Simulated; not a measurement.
**LiBr (Fm-3m): G0W0 and the choice of datasets**

```xyz
2
Lattice="0.0000 2.7200 2.7200 2.7200 0.0000 2.7200 2.7200 2.7200 0.0000" Properties=species:S:1:pos:R:3 pbc="T T T"
Li    0.0000    0.0000    0.0000
Br    2.7200    2.7200    2.7200
```

Held fixed:

```
orbitals            : PBE
k mesh              : 4×4×4
empty bands         : 259
response cutoff     : 200 eV
frequencies         : plasmon pole, fitted at 0 and 16.56i eV
q → 0 term          : analytic weight of Carrier, Rohra and Görling
band sums           : cut at the band count
spin-orbit coupling : off
```

The gap is read direct at Γ, linearised, between the Kohn-Sham band edges among the points solved. The direct gap is read between the top filled and lowest empty Kohn-Sham band at Γ. ε∞ is the electronic dielectric constant on this mesh.

```tsv
datasets, wave cutoff	KS gap (eV)	G0W0 gap (eV)	direct at Γ (eV)	ε∞
all-electron, 3300 eV	5.08	7.27	7.27	3.4
hand-made PAW, accurate, 800 eV	5.08	7.28	7.28	3.4
hand-made PAW, 780 eV	5.08	7.28	7.28	3.4
JTH PAW, 700 eV	5.07	7.28	7.28	3.4
soft PAW (1st gen.), 420 eV	5.09	?	?	?
norm-conserving, 1034 eV	5.08	7.24	7.24	3.4
```

**Question.** Fill in the row for soft PAW (1st gen.), 420 eV.

**Answer.** G0W0 gap 7.29 eV, direct at Γ 7.29 eV, ε∞ 3.4.

The cell is a model at fixed atoms and needn't be the relaxed known crystal. Soft PAW datasets can miss an all-electron G0W0 gap by more than 5 %. With norm-conserving pseudopotentials the core–valence exchange is only approximate, which can shift gaps by tenths of an eV and RPA lattice constants by most of a per cent. The mesh is coarse, so these are values at the stated settings, not converged ones. Band sums or response are cut, so the gap isn't at its basis limit.
